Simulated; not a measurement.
**Relaxing NaTi**

Theory: DFT PBE, scalar-relativistic, plane waves, PAW. Cutoff 420 eV, Γ-centred k mesh, Gaussian smearing, no spin polarisation in the final step.

The start puts NaTi on the tungsten carbide structure type (P-6m2, No. 187), with Na in place of W, Ti in place of C, at a guessed volume.

```
Na Ti
1.0
     3.35273    0.00000    0.00000
    -1.67637    2.90355    0.00000
     0.00000    0.00000    3.27008
Na Ti
1 1
Direct
  0.00000 0.00000 0.00000
  0.66667 0.33333 0.50000
```

Steps on the 6×6×6 mesh (2 atoms). 12 of 25 steps are shown, and the free energy counts from the last. Trial steps that were taken back and renewals of the plane-wave basis can be among the rows.

```csv
step,ΔF (meV/atom),V (Å³/atom),P (GPa)
1,1327.7,15.92,26.13
3,950.7,18.74,10.58
5,791.6,20.71,3.21
8,654.2,20.13,-1.03
10,613.4,17.86,0.45
12,607.8,18.38,-0.13
14,326.2,18.64,8.37
16,184.0,19.70,4.61
18,83.4,20.23,2.54
21,41.5,20.65,-0.02
23,2.4,21.20,0.63
25,0.0,21.48,0.13
```

A final relaxation ran on a 24×24×10 mesh. The relaxed crystal, P-6m2 (No. 187):

```
Na Ti
1.0
     2.87396    0.00000    0.00000
    -1.43698    2.48892    0.00000
     0.00000    0.00000    5.98530
Na Ti
1 1
Cartesian
  0.0000 0.0000 0.0000
  1.4370 0.8296 2.9926
```

| Property | Result |
| --- | --- |
| Volume per atom | 21.41 Å³ |
| Density | 2.75 g/cm³ |
| Energy over the elements | 0.61 eV/atom |
| Gap on the 24×24×10 mesh | 0 eV (a metal) |

Energies over the elements count from the elements' standard structures at the same level, with no empirical corrections.

The final run used a 24×24×10 mesh on its 2-atom cell and 0.10 eV smearing. For metals, differences of a few meV/atom aren't resolved.

Symmetry constrained the relaxation, so the result can be a saddle point.

Cost: 6 runs of about 19 core-minutes in all, on Arm Neoverse V1 (shared hosts).